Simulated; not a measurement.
Below is a relaxed structure of Ag2F. The cell was found from a structure generator's guess, not taken from experiment.

Level of theory: DFT PBE, scalar-relativistic, plane waves, PAW. Cutoff 420 eV, Γ-centred mesh, Gaussian smearing, no spin polarisation.

```
Ag F
1.0
     2.86996   -3.67792    0.00000
     2.86996    3.67792    0.00000
     0.00000    0.00000    2.88256
Ag F
2 1
Direct
  0.00000 0.50000 0.50000
  0.50000 0.00000 0.50000
  0.50000 0.50000 0.50000
```

The zero of energy is the elements' standard structures at the same level (F₂ as a molecule); no fitted shifts are applied.

(1) Find its symmetry and describe it.

(2) How far does it lie from the elements in energy?

(3) Is it a metal?

## Answers

(1) Cmmm (No. 65). Conventional cell: a = 5.740 Å, b = 7.356 Å, c = 2.883 Å. Ag has 2 F at 2.33 Å and 4 Ag at 2.87–2.88 Å; F is surrounded by 4 Ag at 2.33 Å and 2 F at 2.88 Å.

(2) −0.29 eV/atom.

(3) Yes, bands cross the Fermi level on the 10×10×16 mesh.

The last run used a 10×10×16 mesh (in the run's order of axes) for its 3-atom cell and Gaussian smearing of 0.10 eV. An odd number of electrons in the primitive cell allows no gap without spin; a larger cell or a magnetic state could open one. A structure relaxed within its symmetry needn't be a true minimum. Another cell of Ag2F relaxed alike, in P6/mmm, lies 195 meV/atom lower, so this cell isn't the stable form at this level.

Wall times with 3 atoms in the input, where recorded: PBE single point (3 runs), 2.1 to 7.7 s each; PBE cell relaxation (3 runs), 15 s to 4.2 min each. They ran on one thread of Arm Neoverse V1 or Arm Neoverse V2. Launch command: `dft run input.yaml --threads 1 --pin off --max-ram 2048MiB --backend cpu --events-out ev --progress --plain --runs-dir out`. This isn't a like-for-like benchmark. The hosts were shared, and the program was a development build.
